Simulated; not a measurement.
Is this structure of PbS2 stable?

Atoms and cell were relaxed at zero pressure (25.8 % in volume from the start). The relaxed cell:

```
CELL_PARAMETERS angstrom
0.00000 7.52010 0.00000
6.82984 -3.76005 -1.00311
2.74330 0.00000 -6.74080
ATOMIC_POSITIONS crystal
Pb 0.50000 0.50000 0.00000
Pb 0.00000 0.50000 0.50000
Pb 0.15665 0.00000 0.75000
Pb 0.84335 0.00000 0.25000
S 0.17613 0.32118 0.33554
S 0.85495 0.67882 0.16446
S 0.82387 0.67882 0.66446
S 0.14505 0.32118 0.83554
S 0.47138 0.11546 0.09601
S 0.35592 0.88454 0.40399
S 0.52862 0.88454 0.90399
S 0.64408 0.11546 0.59601
```

Space group C2/c (No. 15); conventional cell a = 13.806 Å, b = 7.520 Å, c = 7.278 Å, α = 90.00°, β = 120.50°, γ = 90.00°.

Method: r2SCAN, PAW datasets, plane waves to 500 eV, 4×4×3 Γ-centred mesh, fermi-dirac occupations of width 0.100 eV. Spin: none; no U, no spin-orbit coupling.

Problem. Where does it lie against the elements?

Solution. -0.206 eV an atom at 0 K against the elements' lowest computed crystals and the free molecules of gases, with no empirical correction.

Problem. Is it stable against splitting into other phases?

Solution. Among the phases that we computed and relaxed alike, the lowest mixture with other formulas is 33 % S + 67 % PbS (shares of atoms). The cell lies 236 meV an atom above it, so it would gain by splitting into them.

The start was: a known structure type with other elements put in, at an estimated volume. An invented cell need not be a known compound.

Caveats: differences under 20 meV an atom lie within the error of meshes and cutoff; the relaxation keeps the start's symmetry, so a distorted cell may lie lower; a metal without spin among anions, where moments or a distortion may lower the energy; the k mesh is coarse if the cell is a metal; no spin-orbit coupling, which can move compounds of heavy elements by tens of meV.

Cost: the run behind this (12 atoms in its input) took 10 min of wall time on 2 threads (processor not recorded). Launch command: `dft run input.yaml --threads 2 --pin off --max-ram 3584MiB --backend cpu --events-out ev --progress --plain --runs-dir out`. The program was a development build.
